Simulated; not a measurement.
Molecular dynamics on a 2×2×1 supercell (16 atoms) of BiB2Sb (ordering on zincblende), relaxed with r2SCAN. Forces come from PBEsol in a PAW code: a Langevin thermostat at fixed volume, 450 K, steps of 3 fs. Computed, non-magnetic; the trajectory is short and the cell small, so nothing here is a converged average. The structure comes from a prototype and may be hypothetical.

```yaml
crystal:
  lattice:
    - [7.5864077659, 0.0, 0.0]
    - [0.0, 7.5864077659, 0.0]
    - [0.0, 0.0, 5.3645596203]
  atoms:
    - { symbol: Sb, position: [0.0, 0.0, 0.0] }
    - { symbol: B, position: [0.0, 0.25, 0.7618180387] }
    - { symbol: Bi, position: [0.25, 0.25, 0.5] }
    - { symbol: B, position: [0.25, 0.0, 0.2381819613] }
    - { symbol: Sb, position: [0.0, 0.5, 0.0] }
    - { symbol: B, position: [0.0, 0.75, 0.7618180387] }
    - { symbol: Bi, position: [0.25, 0.75, 0.5] }
    - { symbol: B, position: [0.25, 0.5, 0.2381819613] }
    - { symbol: Sb, position: [0.5, 0.0, 0.0] }
    - { symbol: B, position: [0.5, 0.25, 0.7618180387] }
    - { symbol: Bi, position: [0.75, 0.25, 0.5] }
    - { symbol: B, position: [0.75, 0.0, 0.2381819613] }
    - { symbol: Sb, position: [0.5, 0.5, 0.0] }
    - { symbol: B, position: [0.5, 0.75, 0.7618180387] }
    - { symbol: Bi, position: [0.75, 0.75, 0.5] }
    - { symbol: B, position: [0.75, 0.5, 0.2381819613] }
kpoints:
  mp_grid: { grid: [2, 2, 2] }
hamiltonian:
  xc: pbesol
scf:
  occupations: { method: fermi_dirac, width: 0.039 }
md:
  ensemble: nvt_langevin
  temperature: 450
  timestep: 3.0
  n_steps: 30
  initial_velocities: maxwell_boltzmann
  seed: 6516
```

Command: `dft run input.yaml --threads 4 --pin off --max-ram 3686MiB --backend cpu --events-out ev --progress --plain --runs-dir out`.

**Question.** How do temperature and energy develop?

**Answer.** The temperature starts at 422 K, is lowest at step 27 (196 K, 81 fs) and ends at 357 K. The thermostat hasn't had time to restore it. The atoms start on their lattice sites with kinetic energy alone, so much of it first passes into potential energy. By the last step the atoms have moved 0.13 Å in the root mean square, the drift of the whole cell taken out, 0.24 Å at most.
```csv
step,t (fs),T (K),free energy F from step 0 (meV/atom),kinetic energy (meV/atom),largest force (eV/Å)
0,0,422,0.0,54.5,0.04
1,3,435,2.1,56.3,0.53
2,6,403,7.8,52.1,1.01
3,9,347,15.7,44.9,1.41
4,12,335,23.7,43.3,1.72
5,15,291,29.6,37.7,1.92
6,18,316,31.7,40.8,2.00
7,21,346,30.2,44.7,1.98
8,24,392,26.0,50.6,1.77
9,27,468,21.0,60.5,1.43
10,30,434,18.3,56.1,1.33
11,33,405,19.2,52.3,1.23
12,36,435,24.1,56.3,1.29
13,39,385,32.4,49.7,1.73
14,42,284,42.4,36.7,2.32
15,45,232,51.3,29.9,2.81
16,48,199,55.5,25.7,2.98
17,51,221,53.4,28.5,2.70
18,54,319,46.8,41.3,2.00
19,57,390,40.0,50.5,1.52
20,60,360,37.1,46.5,1.74
21,63,396,38.5,51.2,1.95
22,66,360,44.2,46.5,2.13
23,69,298,51.0,38.5,2.23
24,72,266,57.0,34.4,2.30
25,75,244,61.9,31.6,2.37
26,78,245,64.1,31.7,2.37
27,81,196,64.2,25.4,2.33
28,84,248,62.3,32.1,2.24
29,87,300,58.2,38.8,2.13
30,90,357,54.0,46.1,1.99
```

Positions (Å) and forces (eV/Å) at step 30:
```
Sb  -0.023   0.186  -0.091     0.085  -0.491   0.574
B   -0.031   2.022   4.078     0.527   0.691  -0.295
Bi   1.876   1.900   2.648     0.166   0.085  -0.044
B    1.825   0.021   1.125     0.498   0.151   0.822
Sb   0.019   3.962   0.000     0.133  -0.620  -0.008
B   -0.080   5.901   4.127    -0.165  -0.951  -0.706
Bi   1.719   5.777   2.652     1.667   0.193   0.264
B    1.960   3.866   1.348    -0.473  -0.154  -0.814
Sb   3.798   0.069  -0.019     0.044  -0.805   0.236
B    3.770   1.871   4.095     0.201   0.756  -0.685
Bi   5.750   1.720   2.681    -0.993   1.702  -0.299
B    5.758  -0.051   1.191    -0.625   0.039   0.255
Sb   3.790   3.852  -0.082     0.223  -0.034   0.403
B    3.889   5.802   4.023    -1.687  -0.188   0.197
Bi   5.657   5.664   2.622     0.579  -0.267  -0.362
B    5.708   3.726   1.208    -0.179  -0.108   0.462
```

The PBEsol dynamics run behind this (16 atoms in its input) took 2.6 min (wall time) on 4 threads (processor not recorded). The program was a development build.
